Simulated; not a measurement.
All numbers below come from an electronic-structure code, DFT PBE, scalar-relativistic, plane waves, PAW. All cells share a 420 eV cutoff and Γ-centred k meshes spaced at most about 0.3 Å⁻¹ (about 0.25 or finer for metals, 2π included). No spin polarisation.

Temperature and zero-point effects are left out.

Two forms of LuHf4O were relaxed alike.

A.

```yaml
crystal:
  lattice:
    - [4.06892, 0.00000, 0.00000]
    - [0.00000, 4.06892, 0.00000]
    - [0.00000, 0.00000, 8.16516]
  atoms:
    - { symbol: Lu, position: [0.50000, 0.50000, 0.50000] }
    - { symbol: Hf, position: [0.50000, 0.00000, 0.82403] }
    - { symbol: Hf, position: [0.00000, 0.50000, 0.17597] }
    - { symbol: Hf, position: [0.50000, 0.00000, 0.17597] }
    - { symbol: Hf, position: [0.00000, 0.50000, 0.82403] }
    - { symbol: O, position: [0.00000, 0.00000, 0.00000] }
```

B.

```yaml
crystal:
  lattice:
    - [3.01243, 0.00000, 0.00000]
    - [0.00000, 3.01243, 0.00000]
    - [0.00000, 0.00000, 13.45250]
  atoms:
    - { symbol: Lu, position: [0.00000, 0.00000, 0.50000] }
    - { symbol: Hf, position: [0.50000, 0.50000, 0.31816] }
    - { symbol: Hf, position: [0.50000, 0.50000, 0.89445] }
    - { symbol: Hf, position: [0.50000, 0.50000, 0.10555] }
    - { symbol: Hf, position: [0.50000, 0.50000, 0.68184] }
    - { symbol: O, position: [0.00000, 0.00000, 0.00000] }
```

Question: Which form is favoured at zero pressure, and by what margin per atom?

Answer: B is lower, by 211 meV/atom. A has space group P4/mmm (No. 123), 22.5 Å³/atom and no gap on its mesh; B has space group P4/mmm (No. 123), 20.3 Å³/atom and no gap. The denser one is the lower, and pressure would at first widen the difference. In A, Lu is surrounded by 8 Hf at 3.34 Å and 4 Lu at 4.07 Å; Hf has 2 O at 2.49 Å, 5 Hf at 2.87–2.88 Å and 2 Lu at 3.34 Å; around O lie 8 Hf at 2.49 Å. In B, around Lu lie 4 Lu at 3.01 Å and 8 Hf at 3.24 Å; around Hf on its first site lie 5 Hf at 2.86–3.01 Å and 4 Lu at 3.24 Å; O has 8 Hf at 2.56 Å and 4 O at 3.01 Å; 1 more site not described. Both come from invented guesses. The lowest form computed isn't among them: it has space group P-6m2 (No. 187), 22.7 Å³/atom and lies 38 meV/atom below the best shown.

These runs have no spin–orbit coupling, which can matter for Hf. A magnetic state wasn't ruled out in cells without spin, among them P4/mmm at 22.5 Å³/atom, P4/mmm at 20.3 Å³/atom. Cells relaxed within their symmetry can be saddle points. Some candidate types were left out of the draw beforehand, so a known form may be missing.
